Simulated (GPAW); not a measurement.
Crystal: TbS.

```
CELL_PARAMETERS angstrom
0.00000 3.02980 3.02980
3.02980 0.00000 3.02980
3.02980 3.02980 0.00000
ATOMIC_POSITIONS crystal
Tb 0.00000 0.00000 0.00000
S 0.25000 0.25000 0.25000
```

The cell comes from a database or a generator and needn't be the stable form of this composition.

Base run:

| Property | Result |
| --- | --- |
| Program | GPAW 26.7.0 |
| Functional | LDA |
| Potentials or basis | the program's PAW data sets (release 1.2.1) made for this functional |
| Cutoff | 800 eV |
| Basis | pw |
| k mesh | 5 × 5 × 5 |
| Occupations | gaussian, width 0.05 eV |
| Spin | collinear spin, random start |
| Starting moments | [-5.48, 0.0] μB |
| Hubbard terms | Tb f U = 4 eV |

Its results: band gap on the k mesh none (metal or under the smearing width); pressure -0.9 GPa.

**Question.** The run is repeated on the same cell with these changes: spin from collinear spin, random start to no spin polarisation; hubbard terms from Tb f U = 4 eV to Tb f U = 8 eV. What comes out?

**Answer.** Band gap on the k mesh none (metal or under the smearing width); pressure 1.0 GPa.

Several settings changed at once, so the effect can't be laid on one alone.

Caveats: one-centre terms of the f shell are cut off; the magnetic or orbital state may not be the lowest (some runs); spin-orbit coupling is left out, which moves the levels of the heavy elements (some runs); U without spin polarisation on a metal has little footing (some runs).

Of two timed runs behind this (LDA+U single point; inputs of 2 atoms), the shorter took 18 s of wall time and the longer 25 s, on one thread of Intel Xeon 6975P-C (Granite Rapids). The hosts were shared with other jobs, which can slow a run.
